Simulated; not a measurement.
## What a trial cell of Mo₂W₃ relaxes into

Computed with DFT PBE, scalar-relativistic, plane waves, PAW. Cutoff 420 eV, Gaussian smearing, Γ-centred meshes. Cell and atoms relax first on a coarse mesh, the cell is then made exact in the group found at 0.06 to 0.08 Å, and last on a converged mesh; the steps can't lower the symmetry of their start. No spin polarisation.

The guess for Mo₂W₃ was proposed by analogy with related compounds (Fmmm, No. 69). Its size is a guess.

```
Mo W
1.0
     0.00000    2.26250   11.31350
     1.60000    0.00000   11.31350
     1.60000    2.26250    0.00000
Mo W
2 3
Direct
  0.40000 0.40000 0.60000
  0.60000 0.60000 0.40000
  0.80000 0.80000 0.20000
  0.00000 0.00000 0.00000
  0.20000 0.20000 0.80000
```

The zero of energy is the elements' standard structures at the same level; no fitted shifts are applied.

**Question.** Which structure results?

**Answer.** The symmetry stays Fmmm (No. 69). The volume per atom shrinks by 2.4 %, from 16.4 to 16.0 Å³. The shortest distance goes from 2.77 Å (Mo–W, Mo–Mo and W–W) to 2.75 Å (Mo–W, Mo–Mo and W–W). Conventional cell: a = 3.174 Å, b = 4.486 Å, c = 22.467 Å. Mo is surrounded by 4 Mo at 2.75 Å, 4 W at 2.75 Å, 4 W at 3.17 Å and 2 Mo at 3.17 Å; W on a site of symmetry mm2 has 6 W at 2.75–2.76 Å, 2 Mo at 2.75 Å, 4 W at 3.17–3.18 Å and 2 Mo at 3.17 Å; W on a site of symmetry mmm is surrounded by 4 W at 2.75 Å, 4 Mo at 2.75 Å, 4 Mo at 3.17 Å and 2 W at 3.17 Å.

```
Mo W
1.0
     0.00000    2.24284   11.23336
     1.58693    0.00000   11.23336
     1.58693    2.24284    0.00000
Mo W
2 3
Direct
  0.40016 0.40016 0.59984
  0.59984 0.59984 0.40016
  0.80014 0.80014 0.19986
  0.00000 0.00000 0.00000
  0.19986 0.19986 0.80014
```

**Question.** How does it come out in energy, and is it a metal?

**Answer.**

| Quantity | Value |
| --- | --- |
| Formation energy | 0.00 eV/atom |
| Gap on the 12×12×12 mesh of the 5-atom cell | 0 eV (a metal) |

The formation energy is too near zero to say whether this cell lies below the elements.

The last run used Gaussian smearing of 0.10 eV. The k mesh leaves some 4 meV/atom of noise in the energy of each metallic cell. These runs have no spin–orbit coupling, which can matter for W. Symmetry constrained the relaxation, so the result can be a saddle point.

Wall times with 5 atoms in the input, where recorded: PBE single point, 51 s; PBE cell relaxation (2 runs), 95 s to 9.2 min each. They ran on one thread of Intel Xeon at 2.5 GHz (Skylake/Cascade Lake). Launch command: `dft run input.yaml --threads 1 --pin off --max-ram 2560MiB --backend cpu --events-out ev --progress --plain --runs-dir out`. This isn't a like-for-like benchmark. The hosts were shared, and the program was a development build.
